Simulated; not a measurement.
Antifluorite Mg₂Ge at its r2SCAN geometry. The base run uses HSE06 on a modest mesh; each further run changes one setting, sensibly or not. Doubtful ones may also carry a cap on iterations. All numbers are computed, and spin polarisation is off unless an edit sets a moment.

Base input:
```yaml
crystal:
  lattice:
    - [0.0, 3.183101237, 3.183101237]
    - [3.183101237, 0.0, 3.183101237]
    - [3.183101237, 3.183101237, 0.0]
  atoms:
    - { symbol: Ge, position: [0.0, 0.0, 0.0] }
    - { symbol: Mg, position: [0.25, 0.25, 0.25] }
    - { symbol: Mg, position: [0.75, 0.75, 0.75] }
kpoints:
  mp_grid: { grid: [4, 4, 4] }
hamiltonian:
  xc: hse06
scf:
  occupations: { method: fermi_dirac, width: 0.02 }
  n_extra_bands: 4
output:
  forces: true
  stress: true
  eigenvalues: true
```

Base results:
```
Basis set: ecut = 420 eV, 1243 PW (Γ)
Symmetry: 48 space group operations
Space group: Fm-3m (ITA 225)
k-points: 8 of 64
Exchange kernel: α = 0.2500, screened, ω = 0.2079 Å⁻¹, Wigner–Seitz truncation, v(0) = 1039.0102 eV·Å³, q-mesh 4×4×4
hybrid SCF converged: 2 outer / 10 inner (+8 warm-up)
Free energy (F): -8144.812486 eV
Fermi energy:    6.987851 eV
--- Stress (GPa, compression-positive) ---
        0.290024       0.000000       0.000000
        0.000000       0.290024       0.000000
        0.000000       0.000000       0.290024
  P = ⅓ Tr σ = 0.2900 GPa (2.900 kbar)
```
The gap over this mesh is 0.517 eV.

Run as `dft run input.yaml --threads 4 --pin off --max-ram 3686MiB --backend cpu --events-out ev --progress --plain --runs-dir out`.

**Question.** These lines are set or replaced. What follows?
```yaml
scf:
  max_iter: 53
basis:
  ecutwfc: 40
```

**Answer.** 27 plane waves in place of 1243. The free energy moves by +941038 meV an atom and the mean stress by -2405.6 GPa. The basis is too small: these are errors of the cutoff.
Lines that differ from the base's log, and the results:
```
Warning: basis.ecutwfc = 40 eV is below the records' recommended 420 eV, and the density's cutoff is lower with it unless basis.ecutrho_ratio is high enough to keep the records' density cutoff: compare with a run at a higher cutoff
Basis set: ecut = 40 eV, 27 PW (Γ)
hybrid SCF converged: 3 outer / 10 inner (+10 warm-up)
Free energy (F): -5321.699073 eV
Internal energy: -5321.695460 eV  (E = F + TS)
E sigma→0 (E₀):  -5321.697267 eV
Entropy (-TS):   -0.003613 eV (-1.204 meV/atom)
Fermi energy:    18.182543 eV
--- Stress (GPa, compression-positive) ---
    -2405.279660       0.000000       0.000000
        0.000000   -2405.279660       0.000000
        0.000000       0.000000   -2405.279660
  P = ⅓ Tr σ = -2405.2797 GPa (-24052.797 kbar)
```

**Question.** These lines are set or replaced. What follows?
```yaml
hamiltonian:
  xc: pbe0
```

**Answer.** The mean stress moves by -0.1 GPa and the gap on the mesh by +0.627 eV (to 1.144). It's another functional on the same cell, so totals aren't comparable.
```
hybrid SCF converged: 2 outer / 12 inner (+8 warm-up)
Free energy (F): -8145.112843 eV
Fermi energy:    6.971240 eV
--- Stress (GPa, compression-positive) ---
        0.192632       0.000000       0.000000
        0.000000       0.192632       0.000000
        0.000000       0.000000       0.192632
  P = ⅓ Tr σ = 0.1926 GPa (1.926 kbar)
--- Band table (eV; the first three rows and the last of 8) ---
  k-point 0: bands = […, -20.3240, -20.3240, -4.5595, 6.3992, 6.3992, 6.3992, 8.8201, 10.4641, 10.4641, 10.4641]
  k-point 1: bands = […, -20.3239, -20.3239, -3.9887, 3.0800, 5.9109, 5.9109, 9.1053, 10.9347, 10.9347, 12.6668]
  k-point 2: bands = […, -20.3237, -20.3237, -3.1072, 0.8899, 5.5707, 5.5707, 8.6940, 10.3802, 10.3802, 12.6278]
  k-point 7: bands = […, -20.3241, -20.3233, -2.5232, 2.2692, 2.2692, 3.3896, 10.3581, 11.5436, 11.5894, 11.5894]
```

**Question.** What happens with this change?
```yaml
scf:
  occupations: { method: gaussian, width: 0.05 }
```

**Answer.** Energy, stress and gap stay within 1 meV an atom, 0.1 GPa and 0.005 eV of the base. The width is small against the gap, so it doesn't matter.

**Question.** The input is altered as follows. How does the run end?
```yaml
hamiltonian:
  xc: { exchange: pbe, correlation: pbe, exx: { coeff: 0.05, omega: 0.5 } }
```

**Answer.** That is 5 % exact exchange, screened with ω = 0.5 1/Å, against HSE06's 25 % screened at 0.208 1/Å. The mean stress moves by +0.8 GPa and the gap on the mesh by -0.385 eV (to 0.131). Totals of different functionals aren't comparable.
```
Exchange kernel: α = 0.0500, screened, ω = 0.5000 Å⁻¹, Wigner–Seitz truncation, v(0) = 180.9513 eV·Å³, q-mesh 4×4×4
hybrid SCF converged: 2 outer / 8 inner (+7 warm-up)
Free energy (F): -8143.490814 eV
Internal energy: -8143.490231 eV  (E = F + TS)
E sigma→0 (E₀):  -8143.490522 eV
Entropy (-TS):   -0.000583 eV (-0.194 meV/atom)
Fermi energy:    7.069534 eV
--- Stress (GPa, compression-positive) ---
        1.096666       0.000000       0.000000
        0.000000       1.096666       0.000000
        0.000000       0.000000       1.096666
  P = ⅓ Tr σ = 1.0967 GPa (10.967 kbar)
--- Band table (eV; the first three rows and the last of 8) ---
  k-point 0: bands = […, -17.1084, -17.1084, -2.9005, 7.0039, 7.0039, 7.0039, 8.1562, 9.8536, 9.8536, 9.8536]
  k-point 1: bands = […, -17.1083, -17.1083, -2.3906, 3.9621, 6.5504, 6.5504, 8.4749, 10.2892, 10.2892, 11.8812]
  k-point 2: bands = […, -17.1081, -17.1081, -1.6171, 2.0627, 6.2557, 6.2557, 8.0758, 9.7776, 9.7776, 11.8809]
  k-point 7: bands = […, -17.1086, -17.1077, -1.1043, 3.2612, 3.2612, 4.2444, 9.8049, 10.7908, 10.8422, 10.8422]
```

**Question.** What happens with this change?
```yaml
hamiltonian:
  xc: { exchange: pbe, correlation: pbe, exx: { coeff: 0.4, omega: 0.3 } }
```

**Answer.** That is 40 % exact exchange, screened with ω = 0.3 1/Å, against HSE06's 25 % screened at 0.208 1/Å. The mean stress moves by -0.2 GPa and the gap on the mesh by +0.060 eV (to 0.577). Totals of different functionals aren't comparable.
```
Exchange kernel: α = 0.4000, screened, ω = 0.3000 Å⁻¹, Wigner–Seitz truncation, v(0) = 502.6014 eV·Å³, q-mesh 4×4×4
hybrid SCF converged: 3 outer / 13 inner (+8 warm-up)
Free energy (F): -8145.731496 eV
Fermi energy:    6.957717 eV
--- Stress (GPa, compression-positive) ---
        0.052228       0.000000       0.000000
        0.000000       0.052228       0.000000
        0.000000       0.000000       0.052228
  P = ⅓ Tr σ = 0.0522 GPa (0.522 kbar)
--- Band table (eV; the first three rows and the last of 8) ---
  k-point 0: bands = […, -21.6762, -21.6762, -4.6034, 6.6693, 6.6693, 6.6693, 8.6667, 10.1883, 10.1883, 10.1883]
  k-point 1: bands = […, -21.6761, -21.6761, -4.0007, 3.3706, 6.1734, 6.1734, 8.8786, 10.6521, 10.6521, 12.4267]
  k-point 2: bands = […, -21.6759, -21.6759, -3.0773, 1.1520, 5.8373, 5.8373, 8.4614, 10.0888, 10.0888, 12.3695]
  k-point 7: bands = […, -21.6764, -21.6755, -2.4638, 2.5346, 2.5346, 3.6504, 10.0434, 11.2988, 11.3139, 11.3139]
```

Spin-orbit coupling is left out.

The program warns that its thresholds are loose for a hybrid's stress.

The meshes of the hybrids are coarse, so their gaps aren't converged to the digits shown.

Time and hardware: 6 timed runs behind this (inputs of 3 atoms) took 3.5 to 20 s of wall time each (median 16 s), on 4 threads (processor not recorded). Of these: HSE06 single point, 16 s. The program was a development build.
